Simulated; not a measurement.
**In started on an As site in zincblende InAs, 64 atoms, charge −1**

Level of theory: DFT, PBEsol, PAW, plane waves.

Command:

```sh
dft run in.yaml --threads 8 --pin off --max-ram 118750MiB --runs-dir r --events-out ev --progress --plain --backend cuda --devices 0,
```

The input less its lattice and atoms (starting moments on atoms near the defect: 1 μB in all):

```yaml
crystal:
  symmetry: { detect: false }
kpoints:
  mp_grid: { grid: [1, 1, 1], shift: [0.25, 0.25, 0.25] }
hamiltonian:
  xc: pbesol
total_charge: -1
magnetization:
  spin_polarized: true
scf:
  occupations: { method: fermi_dirac, width: 0.01 }
relax:
  f_tol: 0.03
  max_steps: 80
  escape_saddle: false
  adjacent_minimum: "off"
output:
  forces: true
  eigenvalues: true
  populations: true
  charged_corrections: { epsilon: 15.1 }
```

Start:

```
In As
1.0
    12.17468    0.00000    0.00000
     0.00000   12.17468    0.00000
     0.00000    0.00000   12.17468
In As
33 31
Direct
  0.00254 0.99900 0.99773
  0.99491 0.00093 0.49951
  0.99976 0.49793 0.00059
  0.00109 0.50330 0.49977
  0.50014 0.00290 0.00286
  0.49967 0.00030 0.49850
  0.49972 0.50156 0.99949
  0.49928 0.50043 0.50214
  0.62625 0.62407 0.62759
  0.24707 0.25064 0.99825
  0.24794 0.24866 0.50147
  0.25142 0.75098 0.99797
  0.25127 0.75021 0.50099
  0.75041 0.25133 0.99875
  0.75039 0.24937 0.50145
  0.75101 0.75206 0.00001
  0.74883 0.75087 0.49901
  0.25077 0.99930 0.24989
  0.25268 0.00086 0.75264
  0.24975 0.49679 0.24961
  0.25107 0.49765 0.74573
  0.75093 0.00111 0.25090
  0.75105 0.99883 0.75040
  0.74850 0.50269 0.25182
  0.75137 0.50042 0.74974
  0.00095 0.24853 0.25137
  0.00048 0.25209 0.74924
  0.00027 0.75057 0.25203
  0.00075 0.75361 0.75092
  0.50132 0.24924 0.24807
  0.49899 0.24588 0.75027
  0.49994 0.75149 0.25073
  0.50109 0.75081 0.74967
  0.12578 0.12409 0.12254
  0.12621 0.12503 0.62369
  0.12644 0.62707 0.12495
  0.12310 0.62690 0.62424
  0.62626 0.12739 0.12405
  0.62548 0.12555 0.62333
  0.62513 0.62442 0.12651
  0.37861 0.37530 0.12288
  0.37515 0.37469 0.62052
  0.37483 0.87559 0.12496
  0.37598 0.87468 0.62723
  0.87578 0.37427 0.12604
  0.87473 0.37771 0.62579
  0.87369 0.87460 0.12637
  0.87530 0.87409 0.62675
  0.37675 0.12624 0.37363
  0.37796 0.12682 0.87626
  0.37410 0.62517 0.37482
  0.37480 0.62587 0.87435
  0.87560 0.12614 0.37608
  0.87393 0.12661 0.87533
  0.87753 0.62684 0.37468
  0.87409 0.62631 0.87453
  0.12623 0.37352 0.37816
  0.12518 0.37666 0.87407
  0.12772 0.87564 0.37707
  0.12443 0.87369 0.87649
  0.62817 0.37485 0.37511
  0.62401 0.37473 0.87312
  0.62553 0.87344 0.37530
  0.62790 0.87583 0.87394
```

Steps:

```
 step  energy less the first (eV)  largest force component (eV/Å)
start                       0.000                           0.540
    1                      -0.049                           0.726
    2                      -0.401                           0.144
    3                      -0.422                           0.035
    4                      -0.423                           0.015
```

A structure on the way, about -0.05 eV from the start:

```xyz
64
Lattice="12.1747 0.0000 0.0000 0.0000 12.1747 0.0000 0.0000 0.0000 12.1747" Properties=species:S:1:pos:R:3 pbc="T T T"
In   12.1674    0.0212    0.0163
In    0.0509    0.0256    6.0858
In    0.0466    6.1155    0.0461
In    0.0129    6.0823    6.0751
In    6.1114    0.0256    0.0283
In    6.0762    0.0215    6.0777
In    6.0744    6.0753    0.0080
In    6.0389    6.0478    6.0445
In    7.6270    7.6074    7.6205
In    3.0580    3.0678    0.0318
In    3.0097    3.0212    6.1001
In    3.0037    9.1191    0.0440
In    3.0509    9.1386    6.0502
In    9.1725    3.0203    0.0288
In    9.1195    3.0838    6.0733
In    9.1447    9.1327   12.1470
In    9.2107    9.2091    5.9967
In    3.0581    0.0028    3.0474
In    2.9995    0.0429    9.1351
In    3.0363    6.1258    3.0260
In    3.0799    6.0776    9.1442
In    9.1660    0.0314    2.9874
In    9.1160   12.1512    9.1515
In    9.1162    6.0701    3.0419
In    9.2620    5.9907    9.2154
In   12.1665    3.0827    3.0279
In    0.0640    2.9924    9.1567
In    0.0584    9.1471    2.9878
In   12.1561    9.1102    9.1220
In    6.1012    3.0492    3.0467
In    6.0940    3.0741    9.1444
In    6.0801    9.1190    3.0428
In    6.0030    9.2351    9.2019
As    1.5217    1.5352    1.5569
As    1.5048    1.4910    7.6196
As    1.5218    7.5730    1.5272
As    1.5614    7.5975    7.6222
As    7.6217    1.5236    1.5402
As    7.6180    1.5135    7.6247
As    7.6149    7.6299    1.4866
As    4.5279    4.5591    1.5563
As    4.5351    4.4874    7.6149
As    4.5746   10.6532    1.5016
As    4.4896   10.7412    7.5959
As   10.6495    4.5967    1.5204
As   10.7639    4.4759    7.6077
As   10.6933   10.6639    1.4901
As   10.6937   10.7132    7.5640
As    4.5375    1.5434    4.5614
As    4.5407    1.5243   10.6654
As    4.5331    7.5851    4.5155
As    4.5138    7.6204   10.7034
As   10.6582    1.5290    4.5555
As   10.6796    1.4972   10.6347
As   10.7066    7.6100    4.4869
As   10.7423    7.5600   10.7271
As    1.5260    4.5750    4.5248
As    1.5385    4.5685   10.6682
As    1.4967   10.6805    4.5418
As    1.5184   10.6679   10.6396
As    7.5474    4.5390    4.5274
As    7.6423    4.5256   10.7264
As    7.6225   10.7473    4.4869
As    7.5277   10.7154   10.7420
```

End:

```
In As
1.0
    12.17468    0.00000    0.00000
     0.00000   12.17468    0.00000
     0.00000    0.00000   12.17468
In As
33 31
Direct
  0.99912 0.99962 0.00112
  0.00180 0.00193 0.50064
  0.00167 0.50097 0.00209
  0.00259 0.49884 0.49995
  0.50091 0.00189 0.00215
  0.49905 0.00162 0.50053
  0.50109 0.50146 0.99762
  0.49940 0.49954 0.50077
  0.62591 0.62640 0.62875
  0.25075 0.25092 0.00049
  0.25020 0.24982 0.50052
  0.24933 0.75068 0.00096
  0.25064 0.75046 0.49927
  0.75031 0.24987 0.00025
  0.75005 0.25055 0.49896
  0.74852 0.74907 0.99715
  0.75860 0.75599 0.49694
  0.25017 0.00012 0.25047
  0.24716 0.00326 0.75195
  0.25096 0.50099 0.24886
  0.25149 0.50010 0.75101
  0.75038 0.00003 0.24924
  0.74833 0.99942 0.75120
  0.74907 0.49868 0.25060
  0.76012 0.49606 0.74608
  0.00008 0.25007 0.25029
  0.00322 0.24706 0.75186
  0.00069 0.75058 0.24873
  0.99989 0.74881 0.75120
  0.50113 0.25053 0.24894
  0.50005 0.25160 0.75079
  0.49893 0.74919 0.25086
  0.49566 0.75814 0.74684
  0.12502 0.12498 0.12495
  0.12568 0.12565 0.62461
  0.12567 0.62513 0.12569
  0.12591 0.62514 0.62531
  0.62540 0.12564 0.12564
  0.62508 0.12585 0.62530
  0.62504 0.62509 0.12523
  0.37644 0.37612 0.12390
  0.37340 0.37353 0.62463
  0.37503 0.87545 0.12529
  0.36856 0.88172 0.62460
  0.87528 0.37489 0.12498
  0.88214 0.36837 0.62362
  0.87325 0.87331 0.12418
  0.87825 0.87822 0.62675
  0.37516 0.12625 0.37382
  0.37530 0.12550 0.87602
  0.37359 0.62367 0.37421
  0.37442 0.62808 0.87548
  0.87502 0.12413 0.37465
  0.87470 0.12427 0.87543
  0.87737 0.62350 0.37344
  0.87707 0.62281 0.87692
  0.12687 0.37460 0.37348
  0.12518 0.37532 0.87595
  0.12414 0.87518 0.37476
  0.12415 0.87523 0.87585
  0.62340 0.37366 0.37409
  0.62794 0.37576 0.87430
  0.62433 0.87586 0.37489
  0.62198 0.87703 0.87686
```

Self-consistency was reached.

Time: 19 s of wall time on one NVIDIA GB300 with 8 processor threads, on a host shared with other runs; peak host memory 2.5 GiB.

(1) How much energy did the relaxation gain, and which atom moved most?

The moment started at 1 μB and ended at 1.0 μB; no other spin state is shown. The one k point has no symmetry partners, which can distort the end along one axis.

Answers

(1) 0.42 eV in 4 steps, from a start with small random displacements; atom 46 (As) moved 0.15 Å, the median atom 0.03 Å (drift of the whole cell removed).
